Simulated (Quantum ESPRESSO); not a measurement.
# AlCu (F-43m) in Quantum ESPRESSO: single point with PBE

Aim: the single point of AlCu with PBE.

All numbers are computed with Quantum ESPRESSO 7.5; they aren't measurements. Logs are shortened: lines on timing, memory, paths and dates and some standing lists are left out, and cuts for length are marked.

## 1. The structure

The structure is cubic, space group F-43m (No. 216). The conventional cell has a = 4.514 Å, b = 4.514 Å, c = 4.514 Å, α = 90.00°, β = 90.00°, γ = 90.00°. Al (site symmetry -43m) has 4 Cu at 1.95 Å as nearest neighbours. Cu (site symmetry -43m) has 4 Al at 1.95 Å as nearest neighbours.

The cell was built by a generator and needn't be a form met in nature.

## 2. Single point, PBE

run.py

```python
import numpy as np
from ase.calculators.espresso import Espresso, EspressoProfile
from ase import Atoms

atoms = Atoms(['Al', 'Cu'],
              cell=[[0.0, 2.25676728, 2.25676728], [2.25676728, 0.0, 2.25676728], [2.25676728, 2.25676728, 0.0]],
              scaled_positions=[[0.75, 0.75, 0.75], [0.0, 0.0, 0.0]],
              pbc=True)

input_data = {
    'control': {'calculation': 'scf', 'prefix': 'pwscf', 'outdir': './tmp', 'tprnfor': True, 'tstress': True, 'disk_io': 'nowf'},
    'system': {'ecutwfc': 55.0, 'ecutrho': 440.0, 'nbnd': 13, 'occupations': 'smearing', 'smearing': 'fd', 'degauss': 0.00367493},
    'electrons': {'conv_thr': 4e-10, 'electron_maxstep': 120, 'mixing_beta': 0.5},
}
pseudopotentials = {'Cu': 'Cu.paw.z_11.ld1.psl.v1.0.0-low.upf', 'Al': 'Al.pbe-n-kjpaw_psl.1.0.0.UPF'}
profile = EspressoProfile(command='pw.x', pseudo_dir='pseudo')
dft = Espresso(profile=profile, input_data=input_data, pseudopotentials=pseudopotentials, kpts=(10, 10, 10), koffset=(0, 0, 0))
atoms.calc = dft

print(f'energy {atoms.get_potential_energy():.8f} eV')
print('forces (eV/A)')
print(np.round(atoms.get_forces(), 6))
print('stress (eV/A^3, Voigt)')
print(np.round(atoms.get_stress(), 8))
print(f'Fermi level {dft.get_fermi_level():.4f} eV')
```

Potentials or basis: SSSP 1.3 efficiency PBE.

Launch:

```bash
$ OMP_NUM_THREADS=1 python run.py
```

Standard output:

```text
energy -3431.40604093 eV
forces (eV/A)
[[-0. -0. -0.]
 [-0.  0.  0.]]
stress (eV/A^3, Voigt)
[-0.72184909 -0.72184909 -0.72184909  0.         -0.          0.        ]
Fermi level 13.0546 eV
```

espresso.pwi:

```text
&CONTROL
   calculation      = 'scf'
   tstress          = .true.
   tprnfor          = .true.
   outdir           = './tmp'
   prefix           = 'pwscf'
   disk_io          = 'nowf'
   pseudo_dir       = 'pseudo'
/
&SYSTEM
   nbnd             = 13
   ecutwfc          = 55.0
   ecutrho          = 440.0
   occupations      = 'smearing'
   degauss          = 0.00367493
   smearing         = 'fd'
   ntyp             = 2
   nat              = 2
   ibrav            = 0
/
&ELECTRONS
   electron_maxstep = 120
   conv_thr         = 4e-10
   mixing_beta      = 0.5
/
&IONS
/
&CELL
/
&FCP
/
&RISM
/
ATOMIC_SPECIES
Al 26.9815385 Al.pbe-n-kjpaw_psl.1.0.0.UPF
Cu 63.546 Cu.paw.z_11.ld1.psl.v1.0.0-low.upf

K_POINTS automatic
10 10 10  0 0 0

CELL_PARAMETERS angstrom
0.00000000000000 2.25676728000000 2.25676728000000
2.25676728000000 0.00000000000000 2.25676728000000
2.25676728000000 2.25676728000000 0.00000000000000

ATOMIC_POSITIONS angstrom
Al 3.3851509200 3.3851509200 3.3851509200  
Cu 0.0000000000 0.0000000000 0.0000000000
```

espresso.pwo:

```text
This program is part of the open-source Quantum ESPRESSO suite
     for quantum simulation of materials; please cite
         "P. Giannozzi et al., J. Phys.:Condens. Matter 21 395502 (2009);
         "P. Giannozzi et al., J. Phys.:Condens. Matter 29 465901 (2017);
         "P. Giannozzi et al., J. Chem. Phys. 152 154105 (2020);
     in publications or presentations arising from this work. More details at

Warning: card &CELL ignored
Warning: card &FCP ignored
Warning: card &RISM ignored

     file Al.pbe-n-kjpaw_psl.1.0.0.UPF: wavefunction(s)  3S 3P renormalized
     file Cu.paw.z_11.ld1.psl.v1.0.0-low.upf: wavefunction(s)  4S 3D renormalized
     Message from routine setup:
     using ibrav=0 with symmetry is DISCOURAGED, use correct ibrav instead

     G-vector sticks info
     --------------------
     sticks:   dense  smooth     PW     G-vecs:    dense   smooth      PW
     Sum        1099     559    169                24045     8609    1471

     Using Slab Decomposition

     bravais-lattice index     =            0
     lattice parameter (alat)  =       6.0312  a.u.
     unit-cell volume          =     155.1268 (a.u.)^3
     number of atoms/cell      =            2
     number of atomic types    =            2
     number of electrons       =        14.00
     number of Kohn-Sham states=           13
     kinetic-energy cutoff     =      55.0000  Ry
     charge density cutoff     =     440.0000  Ry
     scf convergence threshold =      4.0E-10
     mixing beta               =       0.5000
     number of iterations used =            8  plain     mixing
     Exchange-correlation= SLA  PW   PBX  PBC
                           (   1   4   3   4   0   0   0)

     celldm(1)=   6.031157  celldm(2)=   0.000000  celldm(3)=   0.000000
     celldm(4)=   0.000000  celldm(5)=   0.000000  celldm(6)=   0.000000

     crystal axes: (cart. coord. in units of alat)
               a(1) = (   0.000000   0.707107   0.707107 )
               a(2) = (   0.707107   0.000000   0.707107 )
               a(3) = (   0.707107   0.707107   0.000000 )

     reciprocal axes: (cart. coord. in units 2 pi/alat)
               b(1) = ( -0.707107  0.707107  0.707107 )
               b(2) = (  0.707107 -0.707107  0.707107 )
               b(3) = (  0.707107  0.707107 -0.707107 )

     PseudoPot. # 1 for Al read from file:
     Al.pbe-n-kjpaw_psl.1.0.0.UPF
     Pseudo is Projector augmented-wave + core cor, Zval =  3.0
     Generated using "atomic" code by A. Dal Corso  v.5.1
     Shape of augmentation charge: PSQ
     Using radial grid of 1135 points,  6 beta functions with:
                l(1) =   0
                l(2) =   0
                l(3) =   1
                l(4) =   1
                l(5) =   2
                l(6) =   2
     Q(r) pseudized with 0 coefficients

     PseudoPot. # 2 for Cu read from file:
     Cu.paw.z_11.ld1.psl.v1.0.0-low.upf
     Pseudo is Projector augmented-wave + core cor, Zval = 11.0
     Generated using &quot;atomic&quot; code by A. Dal Corso  v.6.3MaX
     Shape of augmentation charge: PSQ
     Using radial grid of 1199 points,  6 beta functions with:
                l(1) =   0
                l(2) =   0
                l(3) =   1
                l(4) =   1
                l(5) =   2
                l(6) =   2
     Q(r) pseudized with 0 coefficients

     atomic species   valence    mass     pseudopotential
     Al                3.00    26.98154     Al( 1.00)
     Cu               11.00    63.54600     Cu( 1.00)

     24 Sym. Ops. (no inversion) found

   Cartesian axes

     site n.     atom                  positions (alat units)
         1        Al     tau(   1) = (   1.0606602   1.0606602   1.0606602  )
         2        Cu     tau(   2) = (   0.0000000   0.0000000   0.0000000  )

     number of k points=    47  Fermi-Dirac smearing, width (Ry)=  0.0037
                       cart. coord. in units 2pi/alat
        k(    1) = (   0.0000000   0.0000000   0.0000000), wk =   0.0020000
        k(    2) = (   0.0707107   0.0707107  -0.0707107), wk =   0.0160000
        k(    3) = (   0.1414214   0.1414214  -0.1414214), wk =   0.0160000
        k(    4) = (   0.2121320   0.2121320  -0.2121320), wk =   0.0160000
        k(    5) = (   0.2828427   0.2828427  -0.2828427), wk =   0.0160000
        k(    6) = (  -0.3535534  -0.3535534   0.3535534), wk =   0.0080000
[... 39 lines left out ...]
        k(   46) = (  -0.0707107  -0.3535534   0.6363961), wk =   0.0480000
        k(   47) = (  -0.7071068   0.2828427   0.0000000), wk =   0.0240000

     Dense  grid:    24045 G-vectors     FFT dimensions: (  45,  45,  45)

     Smooth grid:     8609 G-vectors     FFT dimensions: (  30,  30,  30)

     Initial potential from superposition of free atoms

     starting charge      13.9975, renormalised to      14.0000
     Starting wfcs are   13 randomized atomic wfcs

     Self-consistent Calculation

     iteration #  1     ecut=    55.00 Ry     beta= 0.50
     Davidson diagonalization with overlap
     ethr =  1.00E-02,  avg # of iterations =  5.6

     Threshold (ethr) on eigenvalues was too large:
     Diagonalizing with lowered threshold

     Davidson diagonalization with overlap
     ethr =  7.57E-04,  avg # of iterations =  1.1

     total energy              =    -252.15210131 Ry
     estimated scf accuracy    <       0.10829128 Ry

     iteration #  2     ecut=    55.00 Ry     beta= 0.50
     Davidson diagonalization with overlap
     ethr =  7.74E-04,  avg # of iterations =  2.1

     total energy              =    -252.18143186 Ry
     estimated scf accuracy    <       0.15329721 Ry

     iteration #  3     ecut=    55.00 Ry     beta= 0.50
     Davidson diagonalization with overlap
     ethr =  7.74E-04,  avg # of iterations =  2.0

     total energy              =    -252.20319536 Ry
     estimated scf accuracy    <       0.00180607 Ry
[... 33 lines left out ...]
     total energy              =    -252.20371429 Ry
     estimated scf accuracy    <       0.00000002 Ry

     iteration #  9     ecut=    55.00 Ry     beta= 0.50
     Davidson diagonalization with overlap
     ethr =  1.73E-10,  avg # of iterations =  1.1

     total energy              =    -252.20371429 Ry
     estimated scf accuracy    <          2.0E-09 Ry

     iteration # 10     ecut=    55.00 Ry     beta= 0.50
     Davidson diagonalization with overlap
     ethr =  1.43E-11,  avg # of iterations =  2.1

     End of self-consistent calculation

          k = 0.0000 0.0000 0.0000 (  1067 PWs)   bands (ev):

     0.9773   6.7741   6.7741   6.7741   7.4006   7.4006  20.5158  20.5158
    20.5158  23.1718  23.1718  23.1718  27.7441

          k = 0.0707 0.0707-0.0707 (  1052 PWs)   bands (ev):

     1.2007   6.7494   6.8064   6.8064   7.3911   7.3911  18.5041  20.1681
    20.1681  23.6789  23.6789  23.9041  27.0186

          k = 0.1414 0.1414-0.1414 (  1065 PWs)   bands (ev):

     1.8592   6.6884   6.8703   6.8703   7.3912   7.3912  15.4428  19.5632
    19.5632  23.9562  23.9986  23.9986  26.4199

          k = 0.2121 0.2121-0.2121 (  1071 PWs)   bands (ev):

     2.9055   6.6280   6.8947   6.8947   7.4570   7.4570  12.5184  19.0376
    19.0376  23.1115  23.1115  23.5823  26.4307
[... 118 lines left out ...]
     4.9992   6.2255   7.3504   7.4481   7.4481   7.7385  12.2802  14.5632
    14.5632  18.0308  20.2203  30.2150  31.6337

          k =-0.0707-0.6364 0.6364 (  1070 PWs)   bands (ev):

     5.5398   6.1551   7.2787   7.4977   7.7276   8.2877  10.8840  13.2523
    14.4629  18.5467  20.8102  29.7795  31.8571

          k = 0.0000-0.5657 0.5657 (  1073 PWs)   bands (ev):

     5.9122   6.1056   7.0782   7.4770   7.6093   9.5782   9.9011  11.5815
    14.9136  19.0979  22.9087  28.8667  30.5000

          k =-0.7071 0.0000 0.0000 (  1090 PWs)   bands (ev):

     5.5982   6.1036   7.5487   7.5487   7.7748   8.4742  10.0813  14.1783
    14.1783  17.8489  20.0271  30.5512  32.7001

          k = 0.2828 0.1414 0.0000 (  1066 PWs)   bands (ev):

     2.4321   6.6016   6.9144   6.9949   7.2414   7.5370  15.4772  16.2265
    19.5442  21.4961  23.1225  25.5148  26.8274

          k = 0.3536 0.2121-0.0707 (  1069 PWs)   bands (ev):

     3.4485   6.5515   6.8404   7.0619   7.3353   7.6465  12.9330  15.5416
    18.2460  21.5509  23.8944  24.9516  27.1398

          k =-0.2828-0.4243 0.5657 (  1067 PWs)   bands (ev):

     4.6545   6.5160   6.7687   7.0545   7.5177   7.8435  10.4654  15.4930
    17.0504  21.4113  23.5599  26.4485  27.3961

          k =-0.2121-0.3536 0.4950 (  1074 PWs)   bands (ev):

     5.3419   6.4691   6.7900   7.0447   7.5729   8.4018   8.8658  15.6673
    16.4444  21.3554  23.3215  26.8613  28.6963
[... 28 lines left out ...]
     5.1988   6.2617   6.9737   7.4468   7.6458   7.9326  12.1708  13.7251
    13.8333  19.6848  21.3741  28.2071  31.2172

          k =-0.0707-0.4950 0.6364 (  1077 PWs)   bands (ev):

     5.8312   6.2017   6.9322   7.4641   7.5828   8.9290  10.7352  12.0819
    13.9173  20.4454  23.0626  27.4726  29.4643

          k = 0.0000-0.4243 0.5657 (  1084 PWs)   bands (ev):

     6.0035   6.2395   6.8293   7.4062   7.4653   9.1605  10.7078  11.1038
    14.6051  20.9591  25.5134  26.9638  27.1343

          k =-0.7071 0.1414 0.0000 (  1068 PWs)   bands (ev):

     5.7642   6.1260   7.2027   7.5457   7.6763   9.1103  10.0558  13.2753
    13.3586  19.4866  21.1642  29.4309  30.5233

          k =-0.1414-0.4243 0.7071 (  1068 PWs)   bands (ev):

     5.6677   6.3669   6.7110   7.4358   7.4687   8.4777  11.5258  12.1911
    13.8159  22.4986  23.6994  25.2535  28.9658

          k =-0.0707-0.3536 0.6364 (  1072 PWs)   bands (ev):

     6.0423   6.2855   6.7644   7.3646   7.5114   9.3973  10.2900  12.0670
    13.2089  22.8419  24.4290  26.0168  26.7840

          k =-0.7071 0.2828 0.0000 (  1066 PWs)   bands (ev):

     6.1209   6.1763   6.8705   7.4066   7.5587  10.0032  10.3118  11.8303
    12.3707  22.5229  23.5486  26.8751  26.8865

     the Fermi energy is    13.0546 ev

!    total energy              =    -252.20371429 Ry
     total all-electron energy =     -3795.226262 Ry
     estimated scf accuracy    <          1.0E-10 Ry
     smearing contrib. (-TS)   =      -0.00050024 Ry
     internal energy E=F+TS    =    -252.20321405 Ry

     The total energy is F=E-TS. E is the sum of the following terms:
     one-electron contribution =     -43.71466862 Ry
     hartree contribution      =      39.92735108 Ry
     xc contribution           =     -47.65229435 Ry
     ewald contribution        =     -76.08555014 Ry
     one-center paw contrib.   =    -124.67805203 Ry

     convergence has been achieved in  10 iterations

     Forces acting on atoms (cartesian axes, Ry/au):

     atom    1 type  1   force =    -0.00000000   -0.00000000   -0.00000000
     atom    2 type  2   force =    -0.00000000    0.00000000    0.00000000

     Total force =     0.000000     Total SCF correction =     0.000000

     Computing stress (Cartesian axis) and pressure

          total   stress  (Ry/bohr**3)                   (kbar)     P=     1156.53
   0.00786193  -0.00000000   0.00000000         1156.53       -0.00        0.00
  -0.00000000   0.00786193  -0.00000000           -0.00     1156.53       -0.00
   0.00000000  -0.00000000   0.00786193            0.00       -0.00     1156.53

=------------------------------------------------------------------------------=
   JOB DONE.
=------------------------------------------------------------------------------=
```

Run time: 20 s. Hardware: 1 thread of Arm Neoverse V2, shared host; peak memory 0.12 GiB.

Results:

| Quantity | Value |
| --- | --- |
| Free energy | -3431.4063 eV |
| Pressure | 115.7 GPa |
| Band gap on the k mesh | none (metal or under the smearing width) |

Caveat: the pressure on the cell as given is tens of GPa.

## 3. The reference run

An earlier run on the cell as given: functional PBE; potentials or basis SSSP 1.3 efficiency PBE; cutoff 748 eV; density cutoff 5987 eV; k mesh 10 × 10 × 10; occupations fermi-dirac, width 0.05 eV; no spin polarisation.

- Pressure: 115.7 GPa
- Band gap on the k mesh: none (metal or under the smearing width)
